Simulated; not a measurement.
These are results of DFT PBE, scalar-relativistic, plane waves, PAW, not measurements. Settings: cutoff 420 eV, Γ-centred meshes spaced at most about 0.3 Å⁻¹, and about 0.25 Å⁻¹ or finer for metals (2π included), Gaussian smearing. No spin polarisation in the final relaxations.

These are static total energies at zero pressure.

Two relaxed structures of TeP2:

A.

```
CELL_PARAMETERS angstrom
5.30381 -2.74488 0.00000
5.30381 2.74488 0.00000
-0.35636 0.00000 3.16386
ATOMIC_POSITIONS crystal
Te 0.00000 0.00000 0.00000
P 0.42835 0.42835 0.72536
P 0.57165 0.57165 0.27464
```

B.

```
CELL_PARAMETERS angstrom
4.18292 0.00000 0.00000
-2.09146 3.62251 0.00000
0.00000 0.00000 4.03028
ATOMIC_POSITIONS crystal
Te 0.00000 0.00000 0.00000
P 0.33333 0.66667 0.50000
P 0.66667 0.33333 0.50000
```

Question: Which would you expect to be lower, and how large is the difference?

Answer: A is lower, by 293 meV/atom. A has space group C2/m (No. 12), 30.7 Å³/atom and no gap on its mesh; B has the AlB2 type, space group P6/mmm (No. 191), 20.4 Å³/atom and no gap. Counting all near atoms (for each partner element, those within 1.25 times its shortest distance or 1.15 times the sum of covalent radii, where it is the nearest in units of that sum or under 1.3; a plus sign parts groups by distance over the sum of covalent radii; the shortest distance is added where it exceeds 1.18 times the sum of covalent radii), A has Te 6, P 2+2 and B has Te 12 from 3.1 Å, P 3+6. A holds P–P chains (shortest 2.18 Å); B holds P–P nets (shortest 2.42 Å). Even the lower one lies +0.29 eV/atom against the reference forms of the elements (uncorrected), so neither is stable at this level. In A, around Te lie 4 P at 2.95 Å, 2 Te at 3.18 Å and 4 P at 3.72 Å; around P lie 2 P at 2.18–2.20 Å, 2 Te at 2.95 Å, 2 P at 3.18 Å and 2 Te at 3.72 Å. In B, Te is surrounded by 12 P at 3.15 Å; around P lie 3 P at 2.42 Å and 6 Te at 3.15 Å. Both come from invented guesses. A third cell relaxed alike, in I4/mmm, lies 115 meV/atom below the lower of the two.

No dispersion correction is applied, so the spacing and binding between layers, chains or molecules are poorly described (C2/m, P6/mmm), and this can change margins and order among such cells. These runs have no spin–orbit coupling, which can matter for Te. Cells relaxed within their symmetry can be saddle points.

Timing: 3 of the runs behind this (PBE cell relaxation; inputs of 3 atoms) needed 29 s to 4.3 min of wall time each, on one thread of Arm Neoverse V2. Launch command: `dft run input.yaml --threads 1 --pin off --max-ram 2560MiB --backend cpu --events-out ev --progress --plain --runs-dir out`. The hosts were shared, so the times are rough. The program was a development build.
